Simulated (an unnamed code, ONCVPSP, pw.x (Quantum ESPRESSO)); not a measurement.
## Equation-of-state test of one ONCV potential (Au (Z = 79))

```json
{
 "Element": "Au (Z = 79)",
 "Generator": "ONCVPSP 4.0.1.1 (patched build)",
 "Type": "optimised norm-conserving Vanderbilt (ONCV)",
 "Functional": "LDA (Perdew-Wang 92)",
 "Relativity": "scalar-relativistic",
 "Frozen core": "[Kr] 4d10 4f14",
 "Valence charge": "19",
 "Reference configuration": "5s2 5p6 5d10 6s1",
 "Partial waves": "5s+6s: rc 1.50 bohr, ncon 4, nbas 7, qcut 8.9 1/bohr, 3 projectors, debl 0.8 Ha; 5p: rc 1.65 bohr, ncon 4, nbas 7, qcut 7.9 1/bohr, 2 projectors, debl 2.8 Ha; 5d: rc 2.05 bohr, ncon 3, nbas 7, qcut 9 1/bohr, 3 projectors, debl 2.3 Ha",
 "Local potential": "polynomial inside 1.45 bohr (lpopt 5, dvloc0 0 Ha)",
 "Core correction": "none"
}
```

Atomic tests: cutoffs needed: 28 Ha and 33 Ha (the cutoffs (Ha) at which the residual kinetic energy of the hardest occupied pseudo-wave falls to 1 and 0.1 mHa per electron); ghost test: no bound ghost flagged; GHOST(+) flags only above 600 eV; largest excitation error: -11 meV (all-electron minus pseudo) for 5s2 5p6 5d8 6s0, out of 4 test configurations.

Crystal test: sc Au in pw.x 7.5, no spin, 12³ k-points, Fermi–Dirac smearing 0.01 Ry, cutoffs 80/320 Ry. The reference is all-electron LAPW (unnamed code) with the same functional, mesh and smearing; V0 and B0 come from Birch–Murnaghan fits to the pressures at five volumes. Errors are pseudo minus all-electron; Δ is the rms difference of the E(V) curves that follow from these fits, minima aligned, over ±6 % about the mean V0. Mesh and smearing are coarse, so the numbers serve the comparison and aren't converged zero-temperature values; the lattice is a test structure that the element need not adopt.

All-electron: a0 = 2.667 Å (V0 = 18.97 Å³/atom), B0 = 148.3 GPa.

Task: How far does the potential miss the all-electron equation of state?

Result: mean pressure error (GPa): -0.69; a0 (Å): 2.663; a0 error (%): -0.15; B0 error (%): +0.6; Δ (meV/atom): 2.9.

| V (Å³/atom) | P all-electron (GPa) | P pseudo (GPa) |
| --- | --- | --- |
| 18.032 | 8.71 | 7.87 |
| 18.506 | 3.96 | 3.20 |
| 18.981 | -0.06 | -0.74 |
| 19.456 | -3.47 | -4.07 |
| 19.930 | -6.35 | -6.89 |

Task: At the middle volume, how do free energy and pressure move when the wave cutoff is lowered (ecutrho kept at four times it)?

Result:

| cutoff (Ry) | shift of F (meV/atom) | shift of P (GPa) |
| --- | --- | --- |
| 36 | +3501.5 | -116.86 |
| 48 | +417.8 | -21.50 |
| 64 | +11.0 | -1.06 |

Input at the middle volume:

```
&control
  calculation='scf', prefix='x', pseudo_dir='./', outdir='./tmp', tstress=.true., disk_io='none'
/
&system
  ibrav=0, nat=1, ntyp=1, ecutwfc=80, ecutrho=320, nbnd=18,
  occupations='smearing', smearing='fd', degauss=0.01
/
&electrons
  conv_thr=1e-09, mixing_beta=0.4, electron_maxstep=70
/
ATOMIC_SPECIES
Au 1.0 Au.UPF
CELL_PARAMETERS angstrom
  2.66751188 0.00000000 0.00000000
  0.00000000 2.66751188 0.00000000
  0.00000000 0.00000000 2.66751188
ATOMIC_POSITIONS crystal
Au 0.0000 0.0000 0.0000
K_POINTS automatic
12 12 12 0 0 0
```

```bash
pw.x < Au.scf.in > Au.scf.out
```

Lines of the output:

```
Message from routine setup:
     using ibrav=0 with symmetry is DISCOURAGED, use correct ibrav instead
     lattice parameter (alat)  =       5.0409  a.u.
     unit-cell volume          =     128.0901 (a.u.)^3
     number of electrons       =        19.00
     number of Kohn-Sham states=           18
     kinetic-energy cutoff     =      80.0000  Ry
     charge density cutoff     =     320.0000  Ry
     scf convergence threshold =      1.0E-09
     Exchange-correlation= SLA  PW   NOGX NOGC
     number of k points=    84  Fermi-Dirac smearing, width (Ry)=  0.0100
     iteration #  1     ecut=    80.00 Ry     beta= 0.40
     total energy              =    -274.39565694 Ry
     estimated scf accuracy    <       0.08470294 Ry
     iteration #  2     ecut=    80.00 Ry     beta= 0.40
     total energy              =    -274.41312669 Ry
     estimated scf accuracy    <       0.00171141 Ry
     iteration #  3     ecut=    80.00 Ry     beta= 0.40
     total energy              =    -274.41306935 Ry
     estimated scf accuracy    <       0.00050234 Ry
     iteration #  4     ecut=    80.00 Ry     beta= 0.40
     total energy              =    -274.41311157 Ry
     estimated scf accuracy    <       0.00001564 Ry
     iteration #  5     ecut=    80.00 Ry     beta= 0.40
     total energy              =    -274.41311519 Ry
     estimated scf accuracy    <       0.00000196 Ry
     iteration #  6     ecut=    80.00 Ry     beta= 0.40
     total energy              =    -274.41311528 Ry
     estimated scf accuracy    <       0.00000003 Ry
     iteration #  7     ecut=    80.00 Ry     beta= 0.40
     total energy              =    -274.41311529 Ry
     estimated scf accuracy    <          1.9E-09 Ry
     iteration #  8     ecut=    80.00 Ry     beta= 0.40
     the Fermi energy is    17.1359 ev
!    total energy              =    -274.41311529 Ry
     estimated scf accuracy    <          2.8E-11 Ry
     smearing contrib. (-TS)   =      -0.00168557 Ry
     The total energy is F=E-TS. E is the sum of the following terms:
     one-electron contribution =    -105.67353540 Ry
     hartree contribution      =      59.65048303 Ry
     xc contribution           =     -25.19626517 Ry
     ewald contribution        =    -203.19211219 Ry
     convergence has been achieved in   8 iterations
          total   stress  (Ry/bohr**3)                   (kbar)     P=       -7.39
     Message from routine punch:
     Nothing written, as per user request (disk_io='none')
```

The run at the middle volume (84 k-points, 8 iterations) took about 43 s on one core of a shared host (Neoverse-N1, 64 threads, 124 GiB, load 44).
